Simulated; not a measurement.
A plane-wave run on RbMnBr3

Input file of the program:

```yaml
crystal:
  lattice:
    - [3.693913, 6.47638, 0.08511]
    - [-3.764161, 6.516938, 0.040075]
    - [0.039489, 0.063374, 6.569451]
  atoms:
    - { symbol: Rb, position: [0.327262, 0.361217, 0.782304] }
    - { symbol: Rb, position: [0.674305, 0.657268, 0.244535] }
    - { symbol: Br, position: [0.150879, 0.150991, 0.192822] }
    - { symbol: Br, position: [0.884655, 0.311014, 0.783632] }
    - { symbol: Br, position: [0.673158, 0.182478, 0.298273] }
    - { symbol: Br, position: [0.888816, 0.852319, 0.723296] }
    - { symbol: Br, position: [0.12742, 0.705898, 0.227146] }
    - { symbol: Br, position: [0.340534, 0.806524, 0.777764] }
    - { symbol: Mn, position: [0.000346, 0.971181, 0.025206] }
    - { symbol: Mn, position: [0.055262, 0.00364, 0.464226] }
kpoints:
  mp_grid: { grid: [3, 3, 3], shift: [0.5, 0.0, 0.0] }
magnetization:
  spin_polarized: false
scf:
  occupations: { method: cold, width: 0.0562 }
  lower_state_search: "off"
  max_iter: 200
hamiltonian:
  pseudopotentials: { kind: paw }
  xc: pbe
basis:
  ecutwfc: 420
  fft_grid_basis: typed
output:
  forces: true
  stress: true
  eigenvalues: true
  bader: true
  populations: true
  elf: true
  write_potential: true
  volumetric_format: npy
  dos:
    e_range: [-12, 8]
    de: 0.05
    projected: { site_lists: { Br: [Br], Mn: [Mn], Rb: [Rb] } }
checkpoint:
  read: saved_state
```

The run starts from an earlier solution of this cell. 

Output (shortened):

```
Pseudopotentials: kind: paw
Pseudopotential: Rb, paw, valence charge 9, recommended cutoff 420 eV (normal), Rb.paw
Pseudopotential: Br, paw, valence charge 7, recommended cutoff 420 eV (normal), Br.paw
Pseudopotential: Mn, paw, valence charge 15, recommended cutoff 420 eV (normal), Mn.paw
Functional definition: PBE
  exchange = pbe_x(kappa = kappa, mu = beta*pi^2/3)
  correlation = pbe_c(beta = beta)
Crystal: 10 atoms, lattice volume = 318.256 Å³
Basis set: ecut = 420 eV, 6233 PW (Γ), exchange–correlation on 100×108×90 points (8 copies of the dense FFT grid, shifted against one another)
Bands: 55, of which v1, the nominal top of the filled ones, is band 45 counted from 1 (44 counted from 0)
Symmetry: 1 space group operations
Space group: P1 (ITA 1), of the structure as read, at distance tolerance 6.8e-5 Å
k-points: 14 of 27 (time reversal used)
Initial density: read from a saved state, or passed on in memory by an earlier SCF of this step, an earlier step, the calling program or the single point that the run made first
Functional: x = pbe(κ = 0.804, μ = 0.2195), c = pbe(β = 0.0667)
SCF iter   1: F=—  Δρ=4.41e-3  dr2=6.69e-3
SCF iter   2: F=—  S|Δr|=    0.00e0  Δρ=4.37e-3  dr2=1.71e-2  recentre
SCF iter   3: F=—  S|Δr|=    0.00e0  Δρ=3.36e-3  dr2=8.11e-3
SCF iter   4: F=—  S|Δr|=    0.00e0  Δρ=9.91e-4  dr2=8.71e-4
SCF iter   5: F=—  S|Δr|=    0.00e0  Δρ=4.63e-4  dr2=2.40e-4
SCF iter   6: F=—  S|Δr|=    0.00e0  Δρ=2.43e-4  dr2=1.06e-4
SCF iter   7: F=—  S|Δr|=    0.00e0  Δρ=1.80e-4  dr2=8.78e-5
SCF iter   8: F=—  S|Δr|=    0.00e0  Δρ=9.95e-5  dr2=4.29e-5
SCF iter   9: F=—  S|Δr|=    0.00e0  Δρ=8.49e-5  dr2=2.44e-5
SCF iter  10: F=—  S|Δr|=    0.00e0  Δρ=4.75e-5  dr2=6.41e-6
SCF iter  11: F=—  S|Δr|=    0.00e0  Δρ=2.64e-5  dr2=1.12e-6
SCF iter  12: F=—  S|Δr|=    0.00e0  Δρ=1.09e-5  dr2=2.63e-7
SCF iter  13: F=—  S|Δr|=    0.00e0  Δρ=8.88e-6  dr2=1.22e-7
SCF iter  14: F=-31037.4573 eV  S|Δr|=    0.00e0  Δρ=7.25e-6  dr2=7.25e-8
Free energy (F): -31037.4573 eV
Harris-Foulkes:  -31037.4573 eV  (|F-HF|=9.48e-8)
Internal energy: -31037.4684 eV  (E = F + TS)
E sigma→0 (E₀):  -31037.4610 eV
Entropy (-TS):   0.0111 eV (1.113 meV/atom)
Fermi energy:    5.0796 eV
Step filling:    the computed levels leave a gap of 0.0256 eV = 0.5 smearing widths at the electron count; against every level under it full and every level over it empty, smearing changes F+E_penalty+E_count by +5.886 meV and its σ→0 estimate by +2.177 meV
--- Per-component energies (eV) ---
  E_band       = -1013.2371
  E_kinetic    = 1797.3648
  E_local      = -10182.5044  (includes V_loc(G=0)·N_el)
  E_nonlocal   = 1260.4910
  E_hartree    = 4023.1792
  E_xc         = -2072.0052
  E_vxc        = -1181.6624  (∫ρ·V_xc dr)
  E_paw        = -21323.1723  (= ΣΔE_a)
  E_vpaw       = -753.2848  (= ΣTr[D̂ρ^β])
  E_aug_tail   =  0.0000  (compensation charges beyond the density's cutoff)
  E_ewald      = -4540.8215
  E_smearing   = 0.0111  (= −TS)
--- Forces (eV/Å), atoms counted from 1 ---
  atom   1  Rb     0.2638    -0.0024    -0.0733
  atom   2  Rb    -0.0795    -0.0530     0.0215
  atom   3  Br     0.3784     0.4257     0.5435
  atom   4  Br     0.2478    -0.4295    -0.6478
  atom   5  Br     0.7629     0.3849    -0.3561
  atom   6  Br    -0.3345    -0.1928     0.1147
  atom   7  Br     1.7101    -0.7097     1.8857
  atom   8  Br    -0.3690     0.2589    -0.3545
  atom   9  Mn    -2.0098     2.1511    -1.6210
  atom  10  Mn    -0.5703    -1.8332     0.4873
--- Stress (GPa, compression-positive) ---
       -0.0330      -0.5847       1.9377
       -0.5847      -0.0402      -0.9060
        1.9377      -0.9060      -2.7140
  P = ⅓ Tr σ = -0.9291 GPa (-9.291 kbar)
```

Origin: a strained cell with displaced atoms, so it need not be a known compound. Caveats: no spin polarisation, so a magnetic state may lie lower; the k mesh is coarse if the cell is a metal; atoms or cell far from equilibrium.

The run behind this (10 atoms in its input) took 41 s of wall time on 2 threads (processor not recorded). The program was a development build.
